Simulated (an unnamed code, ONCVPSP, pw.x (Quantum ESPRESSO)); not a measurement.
pw.x on bcc N: one setting changed

Potential: optimised norm-conserving Vanderbilt (ONCV), ONCVPSP 4.0.1.1 (patched build), PBE; core [He], reference 2s2 2p3; waves: 2s: rc 0.85 bohr, ncon 5, nbas 10, qcut 9.2 1/bohr, 1 projector; 2p: rc 2.05 bohr, ncon 3, nbas 6, qcut 6.1 1/bohr, 2 projectors, debl 2.2 Ha; d scattering state at 0.12 Ha: rc 2.15 bohr, ncon 4, nbas 8, qcut 4.8 1/bohr, 2 projectors, debl 3.9 Ha; local part: polynomial inside 0.75 bohr (lpopt 3, dvloc0 0 Ha); core correction: Teter function, fcfact 2.5, rcfact 1.1.

The reference run (k-mesh 18³, cutoffs 90/360 Ry, Fermi–Dirac 0.01 Ry, mixing_beta 0.4, conv_thr 1e-9, no spin) gives -0.69 GPa at 7.247 Å³/atom, where all-electron LAPW gives -0.09 GPa. This run, with its own iteration cap, changes electron_maxstep to 4, a wrong or extreme entry chosen on purpose.

```
&control
  calculation='scf', prefix='x', pseudo_dir='./', outdir='./tmp', tstress=.true., disk_io='none'
/
&system
  ibrav=0, nat=1, ntyp=1, ecutwfc=90, ecutrho=360, nbnd=9,
  occupations='smearing', smearing='fd', degauss=0.01
/
&electrons
  conv_thr=1e-09, mixing_beta=0.4, electron_maxstep=4
/
ATOMIC_SPECIES
N 1.0 N.UPF
CELL_PARAMETERS angstrom
  -1.21908154 1.21908154 1.21908154
  1.21908154 -1.21908154 1.21908154
  1.21908154 1.21908154 -1.21908154
ATOMIC_POSITIONS crystal
N 0.0000 0.0000 0.0000
K_POINTS automatic
18 18 18 0 0 0
```

```bash
pw.x < N.scf.in > N.scf.out
```

**Question.** How does the run end?

**Answer.** It does not reach self-consistency within its iteration cap.

```
Message from routine setup:
     using ibrav=0 with symmetry is DISCOURAGED, use correct ibrav instead
     lattice parameter (alat)  =       3.9902  a.u.
     unit-cell volume          =      48.9052 (a.u.)^3
     number of electrons       =         5.00
     number of Kohn-Sham states=            9
     kinetic-energy cutoff     =      90.0000  Ry
     charge density cutoff     =     360.0000  Ry
     scf convergence threshold =      1.0E-09
     Exchange-correlation= PBE
     number of k points=   195  Fermi-Dirac smearing, width (Ry)=  0.0100
     iteration #  1     ecut=    90.00 Ry     beta= 0.40
     c_bands:  1 eigenvalues not converged
     c_bands:  1 eigenvalues not converged
     total energy              =     -19.39592647 Ry
     estimated scf accuracy    <       0.00043536 Ry
     iteration #  2     ecut=    90.00 Ry     beta= 0.40
     total energy              =     -19.39601698 Ry
     estimated scf accuracy    <       0.00013601 Ry
     iteration #  3     ecut=    90.00 Ry     beta= 0.40
     total energy              =     -19.39603266 Ry
     estimated scf accuracy    <       0.00000475 Ry
     iteration #  4     ecut=    90.00 Ry     beta= 0.40
     total energy              =     -19.39603366 Ry
     estimated scf accuracy    <       0.00000001 Ry
     convergence NOT achieved after   4 iterations: stopping
     Message from routine punch:
     Nothing written, as per user request (disk_io='none')
```

The run took about 7.9 s on one core of a shared host (Intel(R) Xeon(R) Platinum 8488C, 96 threads, 744 GiB, load 19).

The version of Quantum ESPRESSO was 7.5.
